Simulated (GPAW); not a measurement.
The system is TiC.

```xyz
2
Lattice="3.0421 0.0000 0.0000 -1.5210 2.6345 0.0000 0.0000 0.0000 2.6980" Properties=species:S:1:pos:R:3 pbc="T T T"
Ti    0.0000    0.0000    1.3490
C     0.0000    1.7563    0.0000
```

The cell was built by a generator and needn't be a form met in nature.

* Program: GPAW 26.7.0
* Task: relaxation of cell and atoms
* Functional: PBEsol
* Potentials or basis: PAW data sets generated in the run's folder for this functional
* Cutoff: 800 eV
* Basis: pw
* k mesh: 10 × 10 × 10
* Occupations: fermi-dirac, width 0.05 eV
* Spin: no spin polarisation

At the start: pressure -5.6 GPa; volume 10.81 Å³/atom.

Problem. How do energy, volume and symmetry change on relaxing?

Solution. Over 5 steps the energy falls by 3.9 meV/atom and the volume is 10.55 Å³/atom (-2.4 %); space group P-6m2 (No. 187, to 0.05 Å).

The path:
```
step  energy change (eV)  largest force (eV/Å)  pressure (GPa)  volume (Å³)
   1              0.0000                0.0000           -5.56        21.62
   2             -0.0045                0.0000           -3.81        21.45
   3             -0.0076                0.0000            0.08        21.09
   4             -0.0077                0.0000           -0.01        21.09
   5             -0.0078                0.0000           -0.16        21.10
```

Final structure:
```
Ti C
1.0
     3.01691    0.00000    0.00000
    -1.50845    2.61272    0.00000
     0.00000    0.00000    2.67712
Ti C
1 1
Cartesian
  0.0000 0.0000 1.3386
  0.0000 1.7418 0.0000
```

Caveat: the real-space grid changes only in steps as the cell moves.

The PBEsol cell relaxation behind this (2 atoms in its input) took 92 s (wall time) on one thread of Arm Neoverse V2. The host was shared with other jobs, which can slow a run.
